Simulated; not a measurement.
An unnamed-code input:

```yaml
crystal:
  lattice:
    - [3.0837342632, 0.0, 0.0]
    - [0.0, 3.0837342632, 0.0]
    - [0.0, 0.0, 3.0837342632]
  atoms:
    - { symbol: Sn, position: [0.0, 0.0, 0.0] }
hamiltonian:
  xc: hse06
  pseudopotentials:
    kind: paw
    paw:
      Sn: "pseudopotentials/Sn.paw"
basis:
  ecutwfc: 420
  fft_grid_basis: typed
kpoints:
  mp_grid: { grid: [5, 5, 5], shift: [0, 0, 0] }
magnetization:
  spin_polarized: false
scf:
  occupations: { method: fermi_dirac, width: 0.1 }
```

Terminal output

```
Engine: dft, aarch64-unknown-linux-gnu
Pseudopotentials: kind: paw
Pseudopotential: Sn, paw, valence charge 14, recommended cutoff 420 eV (normal) 
Functional definition: HSE06
  parameter a = 0.25
  parameter omega = 0.11/bohr
  exchange = pbe_x - a*pbe_x_sr(omega) + a*exact_x_sr(omega)
  correlation = pbe_c
Crystal: 1 atoms, lattice volume = 29.325 Å³
Basis set: ecut = 420 eV, 587 PW (Γ)
Bands: 11, of which v1, the nominal top of the filled ones, is band 7 counted from 1 (6 counted from 0)
Symmetry: 48 space group operations
Space group: Pm-3m (ITA 221), of the structure as read, at distance tolerance 3.1e-5 Å
k-points: 10 of 125
Non-local potential: Sn, projectors of the file, l = 0: 2, l = 1: 2, l = 2: 2, l = 3: 2
PAW form: soft (Blöchl's): semilocal exchange-correlation on the pseudo side does not see the compensation charge
PAW frozen core: Sn, regenerated for the run's functional, and the local potential with it (the file was generated under x = pbe(κ = 0.804, μ = 0.2195149727645171), c = pbe(β = 0.06672455060314922))
PAW one-centre angular grid: Sn, 590 points (default); XC on 64 Gauss nodes
Initial density: superposition of atomic densities (neutral atoms: chi_scale 0, normalization atom), corrected by the library's trained network
Initial wavefunctions: pseudopotential atomic-orbital guess
Functional: x = pbe(κ = 0.804, μ = 0.2195149727645171), c = pbe(β = 0.06672455060314922), warm-up for x = pbe(κ = 0.804, μ = 0.2195149727645171) + 0.25 (exact − pbe) at short range (hse, ω = 0.20786987370883472 Å⁻¹), c = pbe(β = 0.06672455060314922); HSE06 as pw.x's `hse` composes it (authors' and Libxc's form: `xc: wpbeh`)
SCF iter   1: F=—  HF=-6024.259613 eV  |F-HF|=—  |Δ(HF+E_count)|=         —  Δρ=1.37e-3  dr2=3.74e-4  ethr=1.77e-3  ⟨swp⟩=11.4  Hψ=537  notcnv=0
SCF iter   2: F=—  HF=-6024.259991 eV  |F-HF|=—  |Δ(HF+E_count)|=   3.78e-4  Δρ=7.84e-4  dr2=9.67e-5  ethr=2.67e-6  ⟨swp⟩=4.3  Hψ=330  notcnv=0
iter 3 solved again at ethr=3.24e-8 eV; its pass at ethr=6.90e-7 eV (dr2=4.54e-6 eV) is discarded
SCF iter   3: F=—  HF=-6024.260064 eV  |F-HF|=—  |Δ(HF+E_count)|=   7.27e-5  Δρ=1.37e-4  dr2=4.40e-6  ethr=3.24e-8  ⟨swp⟩=3.4  Hψ=393  notcnv=0
SCF iter   4: F=-6024.260065 eV  HF=-6024.260065 eV  |F-HF|=1.69e-8  |Δ(HF+E_count)|=   9.07e-7  Δρ=9.75e-6  dr2=1.72e-8  ethr=3.14e-8  ⟨swp⟩=3.0  Hψ=242  notcnv=0
SCF 1 converged in 4 iterations: F = -6024.260065 eV  dr2 = 1.72e-8
Initial density: handed on by an earlier stage of this run
Initial wavefunctions: those handed on with the density
Functional: x = pbe(κ = 0.804, μ = 0.2195149727645171) + 0.25 (exact − pbe) at short range (hse, ω = 0.20786987370883472 Å⁻¹), c = pbe(β = 0.06672455060314922); HSE06 as pw.x's `hse` composes it (authors' and Libxc's form: `xc: wpbeh`)
Exchange kernel: α = 0.2500, screened, ω = 0.2079 Å⁻¹, Wigner–Seitz truncation, v(0) = 1031.0664 eV·Å³, q-mesh 5×5×5, nearest image of the exchange supercell L = 15.42 Å, pair-density grid 15×15×15, without the augmentation charges, whose exchange is taken in its separable form by FFT convolution over the k-point mesh (sized by the pseudopotential files, 24×24×24 at the most), smooth part of the exact exchange by density-matrix convolution
Frozen-core exchange: fock
iter 1 solved again at ethr=2.12e-5 eV; its pass at ethr=1.00e-1 eV (dr2=2.97e-3 eV) is discarded
SCF iter   1: F=—  HF=-6028.338284 eV  |F-HF|=—  |Δ(HF+E_count)|=         —  Δρ=5.33e-3  dr2=4.25e-3  ethr=2.12e-5  ⟨swp⟩=4.8  Hψ=661  notcnv=0
SCF iter   2: F=—  HF=-6028.336971 eV  |F-HF|=—  |Δ(HF+E_count)|=   1.31e-3  Δρ=1.78e-3  dr2=6.90e-4  ethr=2.12e-5  ⟨swp⟩=3.0  Hψ=224  notcnv=0
SCF iter   3: F=—  HF=-6028.338892 eV  |F-HF|=—  |Δ(HF+E_count)|=   1.92e-3  Δρ=9.53e-4  dr2=1.36e-4  ethr=3.51e-6  ⟨swp⟩=4.0  Hψ=236  notcnv=0
SCF iter   4: F=—  HF=-6028.338866 eV  |F-HF|=—  |Δ(HF+E_count)|=   2.58e-5  Δρ=1.39e-4  dr2=4.79e-6  ethr=9.03e-7  ⟨swp⟩=2.8  Hψ=201  notcnv=0
SCF iter   5: F=-6028.338885 eV  HF=-6028.338885 eV  |F-HF|=6.03e-8  |Δ(HF+E_count)|=   1.92e-5  Δρ=5.91e-5  dr2=5.29e-7  ethr=1.82e-8  ⟨swp⟩=4.2  Hψ=319  notcnv=0  defer=1
SCF 2 stopped early in 5 iterations: F = -6028.338885 eV  dr2 = 5.29e-7
hybrid outer 1: dexx = +2.128e-3 eV, tail = 2.28e-5 eV
Exchange kernel: α = 0.2500, screened, ω = 0.2079 Å⁻¹, Wigner–Seitz truncation, v(0) = 1031.0664 eV·Å³, q-mesh 5×5×5, nearest image of the exchange supercell L = 15.42 Å, pair-density grid 15×15×15, without the augmentation charges, whose exchange is taken in its separable form by FFT convolution over the k-point mesh (sized by the pseudopotential files, 24×24×24 at the most), smooth part of the exact exchange by density-matrix convolution
Frozen-core exchange: fock
SCF iter   1: F=—  HF=-6028.338765 eV  |F-HF|=—  |Δ(HF+E_count)|=         —  Δρ=1.64e-5  dr2=8.20e-8  ethr=8.13e-7  ⟨swp⟩=3.4  Hψ=237  notcnv=0
SCF iter   2: F=-6028.338766 eV  HF=-6028.338766 eV  |F-HF|=1.33e-8  |Δ(HF+E_count)|=   7.02e-7  Δρ=1.01e-5  dr2=4.93e-8  ethr=4.87e-10  ⟨swp⟩=4.6  Hψ=373  notcnv=0
SCF 3 converged in 2 iterations: F = -6028.338766 eV  dr2 = 4.93e-8
hybrid outer 2: dexx = +1.321e-7 eV, tail = 1.05e-7 eV, Δε = 2.87e-3 eV (about 3.90e-4 eV left of the loop's levels)
hybrid SCF converged: 2 outer / 7 inner (+4 warm-up), last move |dexx| = 1.32e-7 eV, tail = 1.05e-7 eV
Stability not checked: this state was not tested for a lower state beside it, because the functional holds exact exchange (a hybrid, or Hartree-Fock), whose exchange loop this test does not read (fock_operator; see scf.lower_state_search)
Free energy (F): -6028.338766 eV
Frozen-core exchange: fock
Harris-Foulkes:  -6028.338766 eV  (|F-HF|=1.33e-8)
Internal energy: -6028.331507 eV  (E = F + TS)
E sigma→0 (E₀):  -6028.335137 eV
Entropy (-TS):   -0.007259 eV (-7.259 meV/atom)
Fermi energy:    9.124603 eV
--- Per-component energies (eV) ---
  E_band       = -123.762175
  E_kinetic    = 185.413801
  E_local      = -920.701297  (includes V_loc(G=0)·N_el)
  E_nonlocal   = -33.458457
  E_hartree    = 561.506905
  E_xc         = -300.363952
  E_vxc        = -76.667716  (∫ρ·V_xc dr)
  E_exx        = -36.128010  (= α·E_x^exact, valence–valence)
  E_paw        = -4186.467458  (= ΣΔE_a)
  E_vpaw       = -329.100456  (= ΣTr[D̂ρ^β])
  E_aug_tail   = -0.000000  (compensation charges beyond the density's cutoff)
  E_ewald      = -1298.391912
  E_core_change = 0.258873  (= ΣΔE_core)
  E_smearing   = -0.007259  (= −TS)
  E_closure    = -0.000000  (closes the sum)
  Σ components = -6028.338766   (vs F -6028.338766, Δ=9.09e-13)
--- Band table (eV; the first three rows and the last of 10) ---
  k-point 0: bands = ["-14.4405", "-14.4405", "-14.0537", "-14.0537", "-14.0537", "-2.5109", "15.3996", "15.3996", "15.3996"]
  k-point 1: bands = ["-14.4339", "-14.3363", "-14.0884", "-14.0884", "-14.0508", "-1.8058", "10.5034", "16.0857", "16.0857"]
  k-point 2: bands = ["-14.4232", "-14.1665", "-14.1443", "-14.1443", "-14.0462", "0.1595", "5.4529", "17.6732", "17.6732"]
  k-point 9: bands = ["-14.2509", "-14.2486", "-14.2486", "-13.9803", "-13.9803", "5.6038", "9.7350", "9.7350", "11.3452"]
  guard bands above this table: 2 of the run's 11 bands. The solve was not asked for them (output.publish_guard_bands: true or output.eigenvalues: true publishes all)
```

Launched by

```sh
dft run input.yaml --threads 4 --pin off --max-ram 8192MiB --backend cpu --events-out ev --progress --plain --runs-dir out
```

On 4 threads of Arm Neoverse V2 (shared host) this took about 2.3 s of wall time and 6.2 s of CPU time, with 0.6 GiB at the peak.
